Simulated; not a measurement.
The system is HgO.

```xyz
2
Lattice="3.3814 0.0000 0.0000 0.0000 3.3814 0.0000 0.0000 0.0000 3.3814" Properties=species:S:1:pos:R:3 pbc="T T T"
Hg    1.6907    1.6907    1.6907
O     0.0000    0.0000    0.0000
```

The cell was built by a generator and needn't be a form met in nature.

```yaml
Program: an electronic-structure code
Task: relaxation of cell and atoms
Functional: RPBE
Potentials_or_basis: built-in PAW
Cutoff: "420 eV (not typed: the program's choice for these potentials)"
k_mesh: 8 × 8 × 8
Occupations: fermi-dirac, width 0.05 eV
Spin: no spin polarisation
```

At the start: volume 19.33 Å³/atom.

Task: How do energy, volume and symmetry change on relaxing?

Result: It ends after 8 steps and the volume is 14.31 Å³/atom (-26.0 %); space group Pm-3m (No. 221, to 0.05 Å).

Step by step:
```csv
step,energy change (eV),largest force (eV/Å),volume (Å³)
1,0.0000,0.0000,38.66
2,-0.4140,0.0000,33.28
3,-0.5885,0.0000,28.42
4,-0.5888,0.0000,28.77
5,-0.5889,0.0000,28.74
6,-0.5825,0.0000,28.74
7,-0.5829,0.0000,28.62
8,-0.5826,0.0000,28.62
```

Final structure:
```cif
data_structure
_symmetry_space_group_name_H-M 'P 1'
_symmetry_Int_Tables_number 1
_cell_length_a 3.0589
_cell_length_b 3.0589
_cell_length_c 3.0589
_cell_angle_alpha 90.000
_cell_angle_beta 90.000
_cell_angle_gamma 90.000
_cell_volume 28.62
loop_
_atom_site_label
_atom_site_type_symbol
_atom_site_fract_x
_atom_site_fract_y
_atom_site_fract_z
_atom_site_occupancy
Hg1 Hg 0.50000 0.50000 0.50000 1
O1 O 0.00000 0.00000 0.00000 1
```

Caveat: the volume moved by over 15 %; the plane-wave basis is chosen anew once the cell has moved, so the energies of steps on either side of that aren't comparable; the pressure holds a Pulay correction of +0.4 GPa for the finite cutoff; the PAW data sets come from PBE, with cores solved anew for the run's functional, which leaves a small shift of forces and pressure.

The RPBE cell relaxation behind this (2 atoms in its input) took 4.9 s on 2 threads of Arm Neoverse V2, with a peak memory of 0.3 GiB. Launch command: `dft run input.yaml --threads 2 --pin off --max-ram 5632MiB --backend cpu --events-out ev --progress --plain --runs-dir out`. The host was shared, and the program was a development build.
